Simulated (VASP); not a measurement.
Crystal: Mn3AlN.

```
CELL_PARAMETERS angstrom
3.96888 0.00000 0.00000
0.00000 3.96888 0.00000
0.00000 0.00000 3.96888
ATOMIC_POSITIONS crystal
Al 0.00000 0.00000 0.00000
Mn 0.00000 0.50000 0.50000
Mn 0.50000 0.00000 0.50000
Mn 0.50000 0.50000 0.00000
N 0.50000 0.50000 0.50000
```

The cell was built by a generator and needn't be a form met in nature.

Base run:

- Program: VASP 6.6.1
- Functional: PBE
- Potentials or basis: VASP PAW PBE potentials, release 64 (Al, Mn_pv, N)
- Cutoff: 520 eV
- k mesh: 5 × 5 × 5
- Occupations: fermi-dirac, width 0.1 eV
- Spin: no spin polarisation

Its results: band gap on the k mesh none (metal or under the smearing width); pressure -28.3 GPa.

Question: The run is repeated on the same cell with these changes: further incar settings from ALGO = Normal; EDIFF = 1e-06; NBANDS = 32 to ALGO = Fast; EDIFF = 1e-06; NBANDS = 32; dispersion from none to D4. What comes out?

Answer: Band gap on the k mesh none (metal or under the smearing width); pressure -32.3 GPa.

Caveats: the pressure on the cell as given is tens of GPa; the run has no spin polarisation; pairwise dispersion overbinds metals, which lowers pressure and volume (some runs).

Wall time of the runs with 5 atoms in the input: PBE+D4 single point, 23 s; PBE single point, 33 s. They ran on one MPI rank of Intel Xeon Platinum 8375C (Ice Lake). Launch command: `mpirun -np 1 vasp_std > vasp.out`. This isn't a like-for-like benchmark. The hosts were shared, so the times are rough.
